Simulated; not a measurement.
The calculation used DFT PBE, scalar-relativistic, plane waves, PAW. All cells share a 420 eV cutoff and Γ-centred k meshes spaced about 0.3 Å⁻¹ or finer (0.25 for metals, 2π included). No spin polarisation in the final relaxations.

These are static total energies at zero pressure. All come from trial cells, and lower structures may exist.

Question: These unrelaxed guesses for Nb2PdSe5 are each relaxed within their symmetry. Order them by the energy at which they end, lowest first.
A.

```cif
data_structure
_symmetry_space_group_name_H-M 'Immm'
_symmetry_Int_Tables_number 71
_cell_length_a 6.2255
_cell_length_b 6.2462
_cell_length_c 9.5221
_cell_angle_alpha 90.000
_cell_angle_beta 90.000
_cell_angle_gamma 90.000
_cell_volume 370.28
loop_
_atom_site_label
_atom_site_type_symbol
_atom_site_symmetry_multiplicity
_atom_site_Wyckoff_symbol
_atom_site_fract_x
_atom_site_fract_y
_atom_site_fract_z
_atom_site_occupancy
Nb1 Nb 4 i 0.50000 0.50000 0.73158 1
Pd1 Pd 2 b 0.50000 0.00000 0.00000 1
Se1 Se 4 f 0.35019 0.50000 0.00000 1
Se2 Se 4 j 0.50000 0.00000 0.66776 1
Se3 Se 2 a 0.00000 0.00000 0.00000 1
```

B.

```cif
data_structure
_symmetry_space_group_name_H-M 'I4/mmm'
_symmetry_Int_Tables_number 139
_cell_length_a 4.6621
_cell_length_b 4.6621
_cell_length_c 16.8869
_cell_angle_alpha 90.000
_cell_angle_beta 90.000
_cell_angle_gamma 90.000
_cell_volume 367.04
loop_
_atom_site_label
_atom_site_type_symbol
_atom_site_symmetry_multiplicity
_atom_site_Wyckoff_symbol
_atom_site_fract_x
_atom_site_fract_y
_atom_site_fract_z
_atom_site_occupancy
Nb1 Nb 4 e 0.50000 0.50000 0.24669 1
Pd1 Pd 2 a 0.00000 0.00000 0.00000 1
Se1 Se 2 b 0.50000 0.50000 0.00000 1
Se2 Se 8 g 0.00000 0.50000 0.35518 1
```

C.

```cif
data_structure
_symmetry_space_group_name_H-M 'Immm'
_symmetry_Int_Tables_number 71
_cell_length_a 4.9963
_cell_length_b 8.4324
_cell_length_c 8.9944
_cell_angle_alpha 90.000
_cell_angle_beta 90.000
_cell_angle_gamma 90.000
_cell_volume 378.94
loop_
_atom_site_label
_atom_site_type_symbol
_atom_site_symmetry_multiplicity
_atom_site_Wyckoff_symbol
_atom_site_fract_x
_atom_site_fract_y
_atom_site_fract_z
_atom_site_occupancy
Nb1 Nb 2 a 0.00000 0.00000 0.00000 1
Nb2 Nb 2 d 0.50000 0.00000 0.50000 1
Pd1 Pd 2 c 0.00000 0.00000 0.50000 1
Se1 Se 8 l 0.00000 0.82965 0.76705 1
Se2 Se 2 b 0.50000 0.00000 0.00000 1
```

D.

```cif
data_structure
_symmetry_space_group_name_H-M 'P31m'
_symmetry_Int_Tables_number 157
_cell_length_a 5.1343
_cell_length_b 5.1343
_cell_length_c 9.3332
_cell_angle_alpha 90.000
_cell_angle_beta 90.000
_cell_angle_gamma 120.000
_cell_volume 213.07
loop_
_atom_site_label
_atom_site_type_symbol
_atom_site_symmetry_multiplicity
_atom_site_Wyckoff_symbol
_atom_site_fract_x
_atom_site_fract_y
_atom_site_fract_z
_atom_site_occupancy
Nb1 Nb 2 b 0.33333 0.66667 0.90529 1
Pd1 Pd 1 a 0.00000 0.00000 0.70795 1
Se1 Se 2 b 0.33333 0.66667 0.24732 1
Se2 Se 3 c 0.26576 0.00000 0.95452 1
```

Answer: D (ends in P31m, 0 meV/atom), B (ends in I4/mmm, 62 meV/atom), A (ends in Immm, 116 meV/atom), C (ends in Immm, 152 meV/atom).

No dispersion correction is applied, so the spacing and binding between layers, chains or molecules are poorly described (P31m, Immm at 24.9 Å³/atom, Immm at 26.4 Å³/atom), and this can change margins and order among such cells. Cells relaxed within their symmetry can be saddle points; a later kick test found a lower structure for Nb2PdSe5 P31m. Some candidate types were left out of the draw beforehand, so a known form may be missing.

Cost: 8 of the runs behind this (inputs of 8 atoms; 1 unconverged or failed) lasted 74 s to 5.7 min of wall time each (median 2.2 min), on one thread of Intel Xeon Platinum 8375C (Ice Lake). Launch command: `dft run input.yaml --threads 1 --pin off --max-ram 2560MiB --backend cpu --events-out ev --progress --plain --runs-dir out`. The hosts were shared, so the times are rough. The program was a development build.
